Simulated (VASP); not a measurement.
# TePb (Fm-3m) in VASP: a series of runs, part 2 of 2

VASP 6.6.1. Earlier steps stand in the parts before.

### Step 3. Single point, r2SCAN (30.71 Å³/atom)

This run uses another cell than the first one, of 30.71 Å³/atom.

Contents of POSCAR:

```
TePb
1.0
    0.0000000000      3.1314026633      3.1314026633
    3.1314026633      0.0000000000      3.1314026633
    3.1314026633      3.1314026633      0.0000000000
Te Pb
1 1
Direct
    0.5000000000      0.5000000000      0.5000000000
    0.0000000000      0.0000000000      0.0000000000
```

Contents of INCAR.step1:

```
SYSTEM = TePb
PREC = Accurate
ENCUT = 550
ISMEAR = 0
SIGMA = 0.05
LREAL = .False.
LASPH = .True.
NELM = 120
NBANDS = 17
GGA = PE
ALGO = Normal
EDIFF = 1E-5
LWAVE = .True.
LCHARG = .False.
GGA_COMPAT = .False.
```

Contents of INCAR.step2:

```
SYSTEM = TePb
PREC = Accurate
ENCUT = 550
EDIFF = 1E-6
ISMEAR = 0
SIGMA = 0.05
LREAL = .False.
LASPH = .True.
NELM = 120
ALGO = Normal
ISIF = 2
LWAVE = .False.
LCHARG = .True.
METAGGA = R2SCAN
LMIXTAU = .True.
LELF = .True.
LVHAR = .True.
NBANDS = 17
ISTART = 1
GGA_COMPAT = .False.
```

Contents of KPOINTS:

```
Automatic mesh
0
Gamma
  6 6 6
  0 0 0
```

Potentials or basis: VASP PAW PBE potentials, release 64 (Te, Pb_d).

Command:

```bash
$ cat potpaw_PBE.64/Te/POTCAR potpaw_PBE.64/Pb_d/POTCAR > POTCAR
$ cp INCAR.step1 INCAR
$ mpirun -np 1 vasp_std > vasp.out
$ cp INCAR.step2 INCAR
$ mpirun -np 1 vasp_std > vasp.out
```

Run time: 68 s. Hardware: 1 thread of Intel Xeon (Emerald Rapids), shared host; peak memory 0.22 GiB.

It converged, with:

```
Free energy            : -82.5366 eV
Pressure               : 7.2 GPa
Band gap on the k mesh : 0.78 eV
```

Levels at points of the mesh, in eV from the valence-band top:
| k point | band 7 | band 8 | band 9 | band 10 | band 11 | band 12 | band 13 | band 14 |
| --- | --- | --- | --- | --- | --- | --- | --- | --- |
| (0.00, 0.00, 0.00) | -5.41 | -1.97 | -1.97 | -1.97 | 4.38 | 4.38 | 4.38 | 5.87 |
| (0.50, 0.00, 0.00) | -9.55 | -1.40 | -1.40 | 0.00 | 0.78 | 1.07 | 1.07 | 9.02 |
| (0.50, 0.50, 0.00) | -7.74 | -5.57 | -3.64 | -3.64 | 3.09 | 6.12 | 6.12 | 7.71 |

Caveat: the cell stands under pressure; the PAW data sets were made with another functional, which shifts forces and pressure a little; spin-orbit coupling is left out, which moves the levels of the heavy elements. A k mesh can miss the band edges.

### Step 4. Single point, r2SCAN (34.89 Å³/atom)

This run uses another cell than the first one, of 34.89 Å³/atom.

Contents of POSCAR:

```
TePb
1.0
    0.0000000000      3.2677189191      3.2677189191
    3.2677189191      0.0000000000      3.2677189191
    3.2677189191      3.2677189191      0.0000000000
Te Pb
1 1
Direct
    0.5000000000      0.5000000000      0.5000000000
    0.0000000000      0.0000000000      0.0000000000
```

Contents of INCAR.step1:

```
PREC = Accurate
ENCUT = 550
ISMEAR = 0
SIGMA = 0.05
LREAL = False
LASPH = True
NELM = 120
NBANDS = 17
GGA = PE
ALGO = Normal
EDIFF = 1E-5
LWAVE = True
LCHARG = False
GGA_COMPAT = False
```

Contents of INCAR.step2:

```
PREC = Accurate
ENCUT = 550
EDIFF = 1E-6
ISMEAR = 0
SIGMA = 0.05
LREAL = False
LASPH = True
NELM = 120
ALGO = Normal
ISIF = 2
LWAVE = False
LCHARG = True
METAGGA = R2SCAN
LMIXTAU = True
LELF = True
LVHAR = True
NBANDS = 17
ISTART = 1
GGA_COMPAT = False
```

Contents of KPOINTS:

```
Automatic mesh
0
Gamma
  6 6 6
```

Command:

```bash
$ cat potpaw_PBE.64/Te/POTCAR potpaw_PBE.64/Pb_d/POTCAR > POTCAR
$ cp INCAR.step1 INCAR
$ mpirun -np 1 vasp_std > vasp.out
$ cp INCAR.step2 INCAR
$ mpirun -np 1 vasp_std > vasp.out
```

It took 2.1 min on 1 thread of Intel Xeon 8481C, shared host; peak memory 0.22 GiB.

The run converged. Its results:

```yaml
Free_energy: -82.7065 eV
Pressure: 0.0 GPa
Band_gap_on_the_k_mesh: 1.09 eV
```

Levels at points of the mesh, in eV from the valence-band top:
| k point | band 8 | band 9 | band 10 | band 11 | band 12 | band 13 |
| --- | --- | --- | --- | --- | --- | --- |
| (0.00, 0.00, 0.00) | -1.35 | -1.35 | -1.35 | 4.32 | 4.32 | 4.32 |
| (0.50, 0.00, 0.00) | -0.90 | -0.90 | 0.00 | 1.09 | 1.51 | 1.51 |
| (0.50, 0.50, 0.00) | -4.41 | -2.76 | -2.76 | 3.74 | 5.71 | 5.71 |

Caveat: the PAW data sets were made with another functional, which shifts forces and pressure a little; spin-orbit coupling is left out, which moves the levels of the heavy elements.

### Step 5. Single point, r2SCAN (27.91 Å³/atom)

This run uses another cell than the first one, of 27.91 Å³/atom.

Contents of POSCAR:

```
TePb
1.0
    0.0000000000      3.0334815293      3.0334815293
    3.0334815293      0.0000000000      3.0334815293
    3.0334815293      3.0334815293      0.0000000000
Te Pb
1 1
Direct
    0.5000000000      0.5000000000      0.5000000000
    0.0000000000      0.0000000000      0.0000000000
```

Contents of INCAR.step1:

```
SYSTEM = TePb
ALGO = Normal ; EDIFF = 1E-5
ENCUT = 550 ; GGA = PE
GGA_COMPAT = .FALSE. ; ISMEAR = 0
LASPH = .TRUE. ; LCHARG = .FALSE.
LREAL = .FALSE. ; LWAVE = .TRUE.
NBANDS = 17 ; NELM = 120
PREC = Accurate ; SIGMA = 0.05
```

Contents of INCAR.step2:

```
SYSTEM = TePb
ALGO = Normal ; EDIFF = 1E-6
ENCUT = 550 ; GGA_COMPAT = .FALSE.
ISIF = 2 ; ISMEAR = 0
ISTART = 1 ; LASPH = .TRUE.
LCHARG = .FALSE. ; LMIXTAU = .TRUE.
LREAL = .FALSE. ; LWAVE = .FALSE.
METAGGA = R2SCAN ; NBANDS = 17
NELM = 120 ; PREC = Accurate
SIGMA = 0.05
```

Contents of KPOINTS:

```
k-points
0
G
  10 10 10
  0 0 0
```

Command:

```bash
$ cat potpaw_PBE.64/Te/POTCAR potpaw_PBE.64/Pb_d/POTCAR > POTCAR
$ cp INCAR.step1 INCAR
$ mpirun -np 1 vasp_std > vasp.out
$ cp INCAR.step2 INCAR
$ mpirun -np 1 vasp_std > vasp.out
```

Run time: 2.4 min. Hardware: 1 thread of Intel Xeon 8481C, shared host; peak memory 0.24 GiB.

Results (log left out):

* Free energy: -82.1551 eV
* Pressure: 15.4 GPa
* Band gap on the k mesh: 0.46 eV

Levels at points of the mesh, in eV from the valence-band top:
```csv
k point,band 6,band 7,band 8,band 9,band 10,band 11,band 12,band 13,band 14,band 15
"(0.00, 0.00, 0.00)",-14.55,-5.17,-2.51,-2.51,-2.51,4.35,4.35,4.35,5.51,5.51
"(0.50, 0.00, 0.00)",-12.47,-10.35,-1.83,-1.83,0.00,0.46,0.65,0.65,9.07,9.40
"(0.50, 0.50, 0.00)",-11.90,-8.04,-6.57,-4.41,-4.41,2.51,6.40,6.40,8.25,10.80
```

Caveat: the cell stands under pressure; the PAW data sets were made with another functional, which shifts forces and pressure a little; spin-orbit coupling is left out, which moves the levels of the heavy elements.

### Step 6. Single point, r2SCAN (36.29 Å³/atom)

This run uses another cell than the first one, of 36.29 Å³/atom.

Contents of POSCAR:

```
TePb
1.0
    0.0000000000      3.3107201519      3.3107201519
    3.3107201519      0.0000000000      3.3107201519
    3.3107201519      3.3107201519      0.0000000000
Te Pb
1 1
Direct
    0.5000000000      0.5000000000      0.5000000000
    0.0000000000      0.0000000000      0.0000000000
```

Contents of INCAR.step1:

```
PREC = Accurate
ENCUT = 550
ISMEAR = 0
SIGMA = 0.05
LREAL = False
LASPH = True
NELM = 120
NBANDS = 17
GGA = PE
ALGO = Normal
EDIFF = 1E-5
LWAVE = True
LCHARG = False
GGA_COMPAT = False
```

Contents of INCAR.step2:

```
PREC = Accurate
ENCUT = 550
EDIFF = 1E-6
ISMEAR = 0
SIGMA = 0.05
LREAL = False
LASPH = True
NELM = 120
ALGO = Normal
ISIF = 2
LWAVE = False
LCHARG = False
METAGGA = R2SCAN
LMIXTAU = True
NBANDS = 17
ISTART = 1
GGA_COMPAT = False
```

Contents of KPOINTS:

```
regular mesh
0
Gamma
  6 6 6
```

Potentials or basis: VASP PAW PBE potentials, release 64 (Te, Pb_d).

Command:

```bash
$ cat potpaw_PBE.64/Te/POTCAR potpaw_PBE.64/Pb_d/POTCAR > POTCAR
$ cp INCAR.step1 INCAR
$ mpirun -np 1 vasp_std > vasp.out
$ cp INCAR.step2 INCAR
$ mpirun -np 1 vasp_std > vasp.out
```

OUTCAR:

```text
PREC = Accurate
   ENCUT = 550
   EDIFF = 1E-6
   ISMEAR = 0
   LREAL = False
   LASPH = True
   NELM = 120
   ISIF = 2
   METAGGA = R2SCAN
   ISTART = 1

 ion  position               nearest neighbor table
   1  0.500  0.500  0.500-   2 3.31   2 3.31   2 3.31   2 3.31   2 3.31   2 3.31
   2  0.000  0.000  0.000-   1 3.31   1 3.31   1 3.31   1 3.31   1 3.31   1 3.31

  LATTYP: Found a face centered cubic cell.
 ALAT       =     6.6214403038

  Lattice vectors:

[... 497 lines left out ...]

  FORCE on cell =-STRESS in cart. coord.  units (eV):
  Direction    XX          YY          ZZ          XY          YZ          ZX
  --------------------------------------------------------------------------------------
  -------------------------------------------------------------------------------------
  Total       -0.6917755     -0.6917755     -0.6917755      0.0000000      0.0000000     -0.0000000
  in kB      -15.2713831    -15.2713831    -15.2713831      0.0000000      0.0000000     -0.0000000
  external PRESSURE =     -15.2713831 kB  Pullay stress =       0.0000000 kB

 VOLUME and BASIS-vectors are now :
 -----------------------------------------------------------------------------
  energy-cutoff  :      550.00
  volume of cell :       72.58
      direct lattice vectors                 reciprocal lattice vectors
     0.000000000  3.310720152  3.310720152    -0.151024544  0.151024544  0.151024544
     3.310720152  0.000000000  3.310720152     0.151024544 -0.151024544  0.151024544
     3.310720152  3.310720152  0.000000000     0.151024544  0.151024544 -0.151024544

 POSITION                                       TOTAL-FORCE (eV/Angst)
 -----------------------------------------------------------------------------------
      3.31072      3.31072      3.31072        -0.000000      0.000000     -0.000000
      0.00000      0.00000      0.00000         0.000000     -0.000000      0.000000
 -----------------------------------------------------------------------------------
    total drift:                               -0.000000      0.000000      0.000000

  FREE ENERGIE OF THE ION-ELECTRON SYSTEM (eV)
  ---------------------------------------------------
  free  energy   TOTEN  =       -82.6932669045 eV

  energy  without entropy=      -82.6932669045  energy(sigma->0) =      -82.69326690
```

OUTCAR.step1:

```text
PREC = Accurate
   ENCUT = 550
   ISMEAR = 0
   LREAL = False
   LASPH = True
[... 530 lines left out ...]
      3.31072      3.31072      3.31072         0.000000     -0.000000      0.000000
      0.00000      0.00000      0.00000        -0.000000      0.000000     -0.000000
 -----------------------------------------------------------------------------------
    total drift:                               -0.000000      0.000000      0.000000

  FREE ENERGIE OF THE ION-ELECTRON SYSTEM (eV)
  ---------------------------------------------------
  free  energy   TOTEN  =        -7.5190383124 eV

  energy  without entropy=       -7.5190383124  energy(sigma->0) =       -7.51903831
```

Wall time 61 s (1 thread of Intel Xeon 8481C, shared host); peak memory 0.22 GiB.

What came out:

```
Free energy            : -82.6933 eV
Pressure               : -1.5 GPa
Band gap on the k mesh : 1.17 eV
```

Levels at points of the mesh, in eV from the valence-band top:
```
           k point  band 8  band 9  band 10  band 11  band 12  band 13
(0.00, 0.00, 0.00)   -1.19   -1.19    -1.19     4.28     4.28     4.28
(0.50, 0.00, 0.00)   -0.76   -0.76     0.00     1.17     1.61     1.61
(0.50, 0.50, 0.00)   -4.10   -2.52    -2.52     3.91     5.57     5.57
```

Caveat: the PAW data sets were made with another functional, which shifts forces and pressure a little; spin-orbit coupling is left out, which moves the levels of the heavy elements.

### Step 7. The runs side by side

| cell | k mesh | gap on the mesh (eV) | pressure (GPa) |
| --- | --- | --- | --- |
| a = 4.639 Å, angles 60.0°, 2 atoms | 6 × 6 × 6 | 1.12 | -0.5 |
| a = 4.428 Å, angles 60.0°, 2 atoms | 6 × 6 × 6 | 0.78 | 7.2 |
| a = 4.621 Å, angles 60.0°, 2 atoms | 6 × 6 × 6 | 1.09 | 0.0 |
| a = 4.290 Å, angles 60.0°, 2 atoms | 10 × 10 × 10 | 0.46 | 15.4 |
| a = 4.682 Å, angles 60.0°, 2 atoms | 6 × 6 × 6 | 1.17 | -1.5 |

Alike in all rows: task single point; level r2SCAN; potentials or basis VASP PAW PBE potentials, release 64 (Te, Pb_d); no spin polarisation; cutoff (eV) 550; smearing gaussian 0.05 eV.

Caveats: the PAW data sets were made with another functional, which shifts forces and pressure a little; spin-orbit coupling is left out, which moves the levels of the heavy elements; the cell stands under pressure (at least some runs).

Total energies depend on the potentials used, so only differences within one code and one set of settings carry meaning.

### Step 8. Comparison with measurements

Step 2. Measured gap of TePb: 0.19 eV (direct; 4.2 K; a printed reference work, monograph). This calculation gives 1.12 eV (+0.93 eV). Spin-orbit coupling on Pb, Te is left out. The value is that of r2SCAN on a finite k mesh, which can miss the band edges, without temperature or zero-point motion.

Step 4. Measured gap of TePb: 0.19 eV (direct; 4.2 K; a printed reference work, monograph). This calculation gives 1.09 eV (+0.90 eV). Spin-orbit coupling on Pb, Te is left out. The value is that of r2SCAN on a finite k mesh, which can miss the band edges, without temperature or zero-point motion.
